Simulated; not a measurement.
# CaCdCu₂S₂, a cell with a point defect

```yaml
crystal:
  lattice:
    - [2.12965, 3.82751, -0.08278]
    - [-2.06912, 3.79256, -0.10495]
    - [0.03670, -0.17944, 7.19910]
  atoms:
    - { symbol: Cu, position: [0.37429, 0.34341, 0.38044] }
    - { symbol: Cu, position: [0.71023, 0.62863, 0.63445] }
    - { symbol: Ca, position: [0.02232, 0.04044, 0.00582] }
    - { symbol: S, position: [0.28855, 0.33936, 0.75335] }
    - { symbol: S, position: [0.63634, 0.66339, 0.25792] }
    - { symbol: Cd, position: [0.01440, 0.87240, 0.55894] }
```

Single point with r2SCAN, collinear spin. Cutoff 500 eV, PAW datasets, 5×5×3 Γ-centred k mesh, cold filling (width 0.149 eV).

The state carries no moments; the state need not be the lowest.

- Forces: The largest is on Cd6: 5.68 eV/Å, components (-2.57, 4.90, -1.29). It makes 149° with the line to a nearest neighbour, Cu2 at 2.19 Å, pointing away from it.
- Formation energy: -0.18 eV an atom against the elements' usual phases (free molecules for gases, crystals otherwise, with no correction for O₂ or N₂), so it is bound against them; other compounds may still compete. Relaxing would lower it.
- Charges: Bader charges in e: Ca +1.50, Cd +0.21, Cu +0.29 to +0.35, S -1.20 to -1.14. In the mean Ca gives up most and S takes most.
- Electronic structure: It is a metal, with about 1.8 states/eV a cell as the mean within 0.25 eV of the Fermi level, mostly Cd s (24 %), S p (21 %) and Cu s (19 %).

Origin: a cell with a point defect, so it need not be a known compound. Caveats: the input typed no starting moments; the k mesh is coarse if the cell is a metal; atoms or cell far from equilibrium.

Cost: the run behind this (6 atoms in its input) took 2 min of wall time on one thread (processor not recorded). The program was a development build.
